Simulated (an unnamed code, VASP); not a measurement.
# Ga12Sb5As7 (generalised stacking fault on (111) (shuffle set) of a GaAs-GaSb solid solution) in two plane-wave programs, part 2 of 2

One calculation is typed for both programs; each brings its own data sets. How far apart do they land? Of the first pair: The structure shown is the start of the unnamed-code relaxation below; VASP solves that cell, so the two are compared at the walk's first step.

VASP 6.6.1 and the unnamed code.

So far: Starting point; the unnamed code: relaxation, revPBE.

### 3. VASP: single point, revPBE, start cell, pair 1

Level of this step: revPBE; plane waves and PAW (Ga_d, Sb, As) (VASP).

The same cell, functional, mesh and smearing now go to VASP, with its own data sets.

Lines of VASP's logs that name or quote its potential files are left out.

Contents of INCAR:

```
SYSTEM = Ga12Sb5As7
PREC = Accurate
ENCUT = 400
EDIFF = 1E-06
NELM = 120
ISMEAR = -1
SIGMA = 0.025
LREAL = Auto
ALGO = Normal
GGA = RE
NBANDS = 256
LORBIT = 11
LWAVE = .FALSE.
LCHARG = .FALSE.
ISIF = 2
LASPH = .TRUE.
GGA_COMPAT = .FALSE.
KPAR = 4
```

Contents of POSCAR:

```
Ga12Sb5As7
1.0
    8.2665000000      0.0000000000      0.0000000000
    0.0000000000      7.1590000000      0.0000000000
    3.4444000000      0.0000000000     20.2487100000
Ga Sb As
24 10 14
Direct
    0.3610302759      0.4994831680      0.9376794867
    0.7066125534      0.8300041905      0.1039621783
    0.8602911734      0.4995390418      0.9375807150
    0.2067407547      0.8292778321      0.1045399929
    0.1088943701      0.9995530102      0.9383708888
    0.4578733566      0.3333147088      0.1037596963
    0.3859563151      0.6659309959      0.2709012080
    0.6391043164      0.1679284816      0.2704517967
    0.5654282203      0.4997765051      0.4372278530
    0.5016396301      0.8345718676      0.6035001736
    0.6112754882      0.9994412627      0.9381288981
    0.9549979423      0.3345159939      0.1045202386
    0.8891541719      0.6683056293      0.2699184294
    0.1341482150      0.1645341528      0.2712123390
    0.0680656216      0.5000977790      0.4367191787
    0.9992920581      0.8358010895      0.6040681110
    0.3183650843      0.9994133259      0.4369512922
    0.2480839466      0.3327699399      0.6039989708
    0.1769358126      0.6669227546      0.7715306308
    0.4297861296      0.1680262607      0.7705182207
    0.8169630146      0.9978209247      0.4370500639
    0.7503644841      0.3333286772      0.6039693393
    0.6807591557      0.6672160916      0.7716886656
    0.9285433789      0.1666154491      0.7706120538
    0.7231818837      0.4992037994      0.0632089649
    0.5862647457      0.1663360805      0.3956400185
    0.5169930238      0.4992457047      0.5625296624
    0.4457690096      0.8341667831      0.7282982471
    0.9738558585      0.0007822322      0.0625422558
    0.8348799779      0.6674814918      0.3961980788
    0.1270640691      0.6674535550      0.8955187763
    0.3757969661      0.1666433859      0.8962299327
    0.7649335064      0.0022070122      0.5625296624
    0.8785272775      0.1641570052      0.8957015039
    0.6531067100      0.8338734460      0.2295010398
    0.2249964419      0.4992037994      0.0617718363
    0.1546349902      0.8339991619      0.2287800062
    0.4743537692      0.9992457047      0.0625521330
    0.4053913946      0.3356055315      0.2293380665
    0.3347012079      0.6647855846      0.3951609757
    0.9044670324      0.3338175723      0.2294516540
    0.0870928923      0.1673418075      0.3956992816
    0.0161338841      0.5007822322      0.5630383368
    0.9463846428      0.8316804023      0.7296514198
    0.2650728102      0.0001955580      0.5622679173
    0.1963854845      0.3331051823      0.7296711741
    0.6951510915      0.3314150021      0.7292513943
    0.6242910437      0.6654281324      0.8960916523
```

Contents of KPOINTS:

```
Automatic mesh
0
Gamma
2 2 1
0 0 0
```

Potentials, in the order of the species: Ga_d, Sb and As (PBE family, release 64).

Started as:

```bash
mpirun -np 8 vasp_std
```

Numbers of over 12 decimals in the logs are rounded to 6 here.

What it wrote:

```text
[banner, memory and clock lines left out]
running    8 mpi-ranks, on    1 nodes
[...]
|                                                                             |
|           W    W    AA    RRRRR   N    N  II  N    N   GGGG   !!!           |
|           W    W   A  A   R    R  NN   N  II  NN   N  G    G  !!!           |
|           W    W  A    A  R    R  N N  N  II  N N  N  G       !!!           |
|           W WW W  AAAAAA  RRRRR   N  N N  II  N  N N  G  GGG   !            |
|           WW  WW  A    A  R   R   N   NN  II  N   NN  G    G                |
|           W    W  A    A  R    R  N    N  II  N    N   GGGG   !!!           |
|                                                                             |
|     For optimal performance we recommend to set                             |
|       NCORE = 2 up to number-of-cores-per-socket                            |
|     NCORE specifies how many cores store one orbital (NPAR=cpu/NCORE).      |
|     This setting can greatly improve the performance of VASP for DFT.       |
[...]
|                                                                             |
|     You enforced a specific xc type in the INCAR file but a different       |
|     [... a line on the potential file left out ...]
|     I HOPE YOU KNOW WHAT YOU ARE DOING!                                     |
|                                                                             |

 LDA part: xc-table for (Slater+PW92), standard interpolation
 POSCAR, INCAR and KPOINTS ok, starting setup
[...]
entering main loop
       N       E                     dE             d eps       ncg     rms          rms(c)
DAV:   1     0.457213258510E+04    0.45721E+04   -0.14894E+05  2048   0.196E+03
DAV:   2     0.774963813348E+03   -0.37972E+04   -0.37006E+04  2216   0.554E+02
DAV:   3    -0.689616631130E+02   -0.84393E+03   -0.77902E+03  2424   0.192E+02
DAV:   4    -0.166650690602E+03   -0.97689E+02   -0.95022E+02  2512   0.612E+01
[...]
DAV:  16    -0.169981410053E+03   -0.39242E-05   -0.21589E-05  2432   0.202E-02    0.433E-03
DAV:  17    -0.169981411522E+03   -0.14693E-05   -0.39876E-06  1832   0.190E-02    0.130E-03
DAV:  18    -0.169981411803E+03   -0.28130E-06   -0.10078E-06  1368   0.657E-03
   1 F= -.16998141E+03 E0= -.16997845E+03  d E =-.592608E-02
```

From OUTCAR (step 3):

```text
  Total       39.0585448     34.3581339     31.2171932     -0.0880078     -0.4736469      6.5442853
  in kB       52.2222102     45.9376481     41.7381352     -0.1176686     -0.6332772      8.7498662
  external PRESSURE =      46.6326645 kB  Pullay stress =       0.0000000 kB

 POSITION                                       TOTAL-FORCE (eV/Angst)
 -----------------------------------------------------------------------------------
      6.21420      3.57580     18.98680         0.334225      0.525121      0.913628
      6.19930      5.94200      2.10510        -1.145746      0.784047      0.957757
     10.34100      3.57620     18.98480        -1.270514      0.435144      0.224419
      2.06910      5.93680      2.11680         0.798754     -0.501339      0.345074
      4.13230      7.15580     19.00080        -0.058610     -0.080689      0.492033
      4.14240      2.38620      2.10100        -1.333363     -0.762165      0.606918
      4.12360      4.76740      5.48540        -0.009259      0.040327     -0.022351
      6.21470      1.20220      5.47630        -0.178533     -0.069817     -1.142324
      6.18010      3.57790      8.85330        -0.863790      0.543947     -0.352039
      6.22550      5.97470     12.22010        -1.287838      0.356138     -0.354332
      8.28440      7.15500     18.99590        -0.663377     -1.151480      0.924189
      8.25450      2.39480      2.11640         1.033983      0.345190      0.921454
      8.27990      4.78440      5.46550        -0.151731     -0.051437     -0.939324
      2.04310      1.17790      5.49170         0.197800      0.142293     -0.031688
[...]
-----------------------------------------------------------------------------------
    total drift:                                0.031504      0.009674     -0.009661

  FREE ENERGIE OF THE ION-ELECTRON SYSTEM (eV)
  ---------------------------------------------------
  free  energy   TOTEN  =      -169.9814118032 eV

  energy  without entropy=     -169.9754857282  energy(sigma->0) =     -169.97844877

[... 3 further parts left out ...]
[key lines of the parts left out:]
E-fermi :   4.7242
```

The run ends at a pressure of 4.66 GPa, with forces up to 1.7 eV/Å.

### 4. Side by side

Known differences besides the potentials themselves: the data sets hold 672 valence electrons in the unnamed code (on its default PAW (the set named soft_2) files) and 432 in VASP; the cutoff is 420 eV in the unnamed code and 400 eV in VASP (PREC = Accurate, projectors in real space); the unnamed code makes its cores anew for this functional, VASP keeps those of its PBE data sets. Total energies have different zeros and are not compared.

Forces on 10 of the 48 atoms, those with the largest forces and the largest differences (eV/Å; atoms numbered as in POSCAR):

```csv
atom,"unnamed code x, y, z","VASP x, y, z"
Ga2,"-1.142, 0.786, 0.957","-1.146, 0.784, 0.958"
Ga6,"-1.328, -0.760, 0.606","-1.333, -0.762, 0.607"
Ga11,"-0.657, -1.149, 0.920","-0.663, -1.151, 0.924"
Ga12,"1.032, 0.345, 0.921","1.034, 0.345, 0.921"
Ga19,"-0.888, -0.563, -1.034","-0.890, -0.565, -1.034"
Ga21,"1.180, 0.780, -0.241","1.183, 0.779, -0.240"
Ga22,"0.964, 0.675, 0.891","0.965, 0.675, 0.892"
Sb32,"0.228, -0.037, 0.023","0.240, -0.038, 0.015"
Sb34,"-0.153, 0.231, -0.094","-0.144, 0.239, -0.100"
As36,"0.594, 0.024, -0.090","0.591, 0.024, -0.105"
```

The forces differ by 3.6 meV/Å r.m.s., which is 0.7 % of the r.m.s. force of 0.523 eV/Å (both taken over all components).

### 5. The unnamed code: relaxation, revPBE

This run makes the geometry at which the two programs are then compared.

The structure compared here is the end of the unnamed-code relaxation.

This is the run of step 2 again, met here at its other cell.

### 6. VASP: single point, revPBE, relaxed atoms in a fixed cell, pair 2

The same cell, functional, mesh and smearing now go to VASP, with its own data sets.

INCAR is that of step 3.

Contents of POSCAR:

```
Ga12Sb5As7
1.0
    8.2665000000      0.0000000000      0.0000000000
    0.0000000000      7.1590000000      0.0000000000
    3.4444000000      0.0000000000     20.2487100000
Ga Sb As
24 10 14
Direct
    0.3324000000      0.5078300000      0.9453000000
    0.7216000000      0.8408400000      0.1104900000
    0.8105500000      0.5037200000      0.9386500000
    0.2488200000      0.8249100000      0.1100800000
    0.0740300000      0.0017600000      0.9380400000
    0.4754400000      0.3220100000      0.1088600000
    0.4052100000      0.6654600000      0.2714000000
    0.6615700000      0.1667600000      0.2631500000
    0.5639900000      0.5111600000      0.4332700000
    0.4803900000      0.8457000000      0.5996600000
    0.5707900000      0.9803400000      0.9436400000
    0.0028300000      0.3416600000      0.1085600000
    0.9126500000      0.6671500000      0.2639500000
    0.1596800000      0.1674300000      0.2708000000
    0.0833800000      0.4899100000      0.4384000000
    0.9991800000      0.8172300000      0.6049000000
    0.3131600000      0.9892700000      0.4379100000
    0.2301000000      0.3191900000      0.6044300000
    0.1508400000      0.6547300000      0.7658600000
    0.4132200000      0.1868300000      0.7663700000
    0.8412600000      0.0163800000      0.4339300000
    0.7527600000      0.3489900000      0.6069300000
    0.6674400000      0.6613500000      0.7726400000
    0.9119400000      0.1564500000      0.7640200000
    0.7519200000      0.4980400000      0.0669200000
    0.5900000000      0.1668600000      0.3923200000
    0.5050200000      0.4990400000      0.5617200000
    0.4274300000      0.8363400000      0.7283100000
    0.0080700000      0.9976600000      0.0665700000
    0.8486200000      0.6703600000      0.3933700000
    0.0929400000      0.6610200000      0.8950700000
    0.3486200000      0.1733500000      0.8963100000
    0.7658200000      0.0059500000      0.5623800000
    0.8357500000      0.1641700000      0.8934300000
    0.6723300000      0.8322900000      0.2309800000
    0.2630800000      0.5042400000      0.0668200000
    0.1789100000      0.8356100000      0.2309900000
    0.5009300000      0.9985700000      0.0657900000
    0.4235400000      0.3334700000      0.2302000000
    0.3357800000      0.6678600000      0.3943700000
    0.9309600000      0.3342100000      0.2294600000
    0.1026300000      0.1705500000      0.3934900000
    0.0167300000      0.4971700000      0.5613300000
    0.9277500000      0.8263100000      0.7270200000
    0.2498800000      0.9979000000      0.5606200000
    0.1740200000      0.3281400000      0.7258900000
    0.6852200000      0.3390800000      0.7284100000
    0.5905400000      0.6670700000      0.8964500000
```

KPOINTS is that of step 3.

Started as:

```bash
mpirun -np 8 vasp_std
```

What it wrote:

```text
[banner, memory and clock lines left out]
running    8 mpi-ranks, on    1 nodes
[...]
[... a notice as in an earlier step ...]

 [... a notice as in an earlier step ...]

 LDA part: xc-table for (Slater+PW92), standard interpolation
 POSCAR, INCAR and KPOINTS ok, starting setup
[...]
entering main loop
       N       E                     dE             d eps       ncg     rms          rms(c)
DAV:   1     0.458294881391E+04    0.45829E+04   -0.14867E+05  2048   0.196E+03
DAV:   2     0.780660009222E+03   -0.38023E+04   -0.37085E+04  2216   0.555E+02
DAV:   3    -0.674753577805E+02   -0.84814E+03   -0.78036E+03  2400   0.192E+02
DAV:   4    -0.168323321557E+03   -0.10085E+03   -0.97821E+02  2512   0.612E+01
[...]
DAV:  17    -0.172371065050E+03   -0.71610E-05   -0.65493E-05  2832   0.387E-02    0.335E-03
DAV:  18    -0.172371066698E+03   -0.16481E-05   -0.13140E-05  2144   0.137E-02    0.247E-03
DAV:  19    -0.172371067123E+03   -0.42447E-06   -0.11523E-06  1320   0.851E-03
   1 F= -.17237107E+03 E0= -.17236371E+03  d E =-.147202E-01
```

Hardware: 8 MPI ranks of AMD EPYC 9R45 (Zen 5), shared host.

OUTCAR, selected parts (step 6):

```text
  Total       35.4178434     30.5787019     30.5679895     -1.6241560      0.2780705      7.2289171
  in kB       47.3545051     40.8844570     40.8701344     -2.1715355      0.3717870      9.6652354
  external PRESSURE =      43.0363655 kB  Pullay stress =       0.0000000 kB

 POSITION                                       TOTAL-FORCE (eV/Angst)
 -----------------------------------------------------------------------------------
      6.00378      3.63555     19.14111         0.007879     -0.009984     -0.008734
      6.34568      6.01957      2.23728         0.006005     -0.009906      0.001689
      9.93350      3.60613     19.00645         0.010373     -0.006560      0.001038
      2.43603      5.90553      2.22898        -0.002686     -0.012128     -0.007320
      3.84295      0.01260     18.99410         0.003672     -0.005886      0.001915
      4.30518      2.30527      2.20427         0.003282     -0.019169     -0.006032
      4.28448      4.76403      5.49550         0.004463     -0.006282     -0.004098
      6.37526      1.19383      5.32845         0.002263      0.001728      0.008723
      6.15458      3.65939      8.77316         0.001064      0.001682      0.010082
      6.03661      6.05437     12.14234        -0.002495     -0.003686      0.011395
      7.96871      7.01825     19.10749         0.000018      0.000420      0.020932
      0.39732      2.44594      2.19820        -0.007468     -0.002903     -0.005381
      8.45357      4.77613      5.34465         0.004734      0.007469      0.009374
      2.25274      1.19863      5.48335         0.002599      0.003648      0.000509
[...]
-----------------------------------------------------------------------------------
    total drift:                                0.008974      0.010123      0.006781

  FREE ENERGIE OF THE ION-ELECTRON SYSTEM (eV)
  ---------------------------------------------------
  free  energy   TOTEN  =      -172.3710671226 eV

  energy  without entropy=     -172.3563468729  energy(sigma->0) =     -172.36370700

[... 2 parts as in an earlier step ...]

[... 1 further part left out ...]
[key lines of the parts left out:]
E-fermi :   4.6489
```

The run ends at a pressure of 4.30 GPa, with forces up to 0.028 eV/Å.

### 7. Side by side

What differs besides the data sets and the points named for the pairs above, as far as they apply: the data sets hold 672 valence electrons in the unnamed code (on its default PAW (the set named soft_2) files) and 432 in VASP. Total energies have different zeros and are not compared.

Both answers:

| quantity | unnamed code | VASP | difference |
| --- | --- | --- | --- |
| gap on the k mesh (eV) | 0.063 | 0.063 | +0.001 |

The largest component of a force difference here is 10 meV/Å. A gap on the mesh is an upper bound, since the band edges may lie between its points.

### 8. What came out

```yaml
r_m_s_force_difference_single_point_revpbe_start_cell_pair_1: 0.69 % of the r.m.s. force
difference_in_gap_on_the_k_mesh_single_point_revpbe_relaxed_atoms_in_a_fixed_cell_pair_2: 8.2e-4 eV
```

**Reading.** The r.m.s. force difference is 0.69 % of the r.m.s. force (single point, revPBE, start cell, pair 1), within the 3 % picked in this series as the mark of a large difference. The data sets hold unlike numbers of valence electrons (672 in the unnamed code and 432 in VASP), so part of the differences may come from the potentials. How closely two codes agree says nothing of how well the functional describes the real material.

[Lines on the potential files, build, host, timing and source positions are cut from VASP's logs without a mark.]

[Logs are printed without paths, hosts, clocks, repeated set-up lines and the standing remarks that a program may print on its own settings, such as how far it seeks lower states.]

[Hosts, paths, dates, database ids (printed as entryN), source tags and the programs' standing remarks are cut or masked in the printed files.]

[VASP runs that did not converge can be left out without a line of their own.]
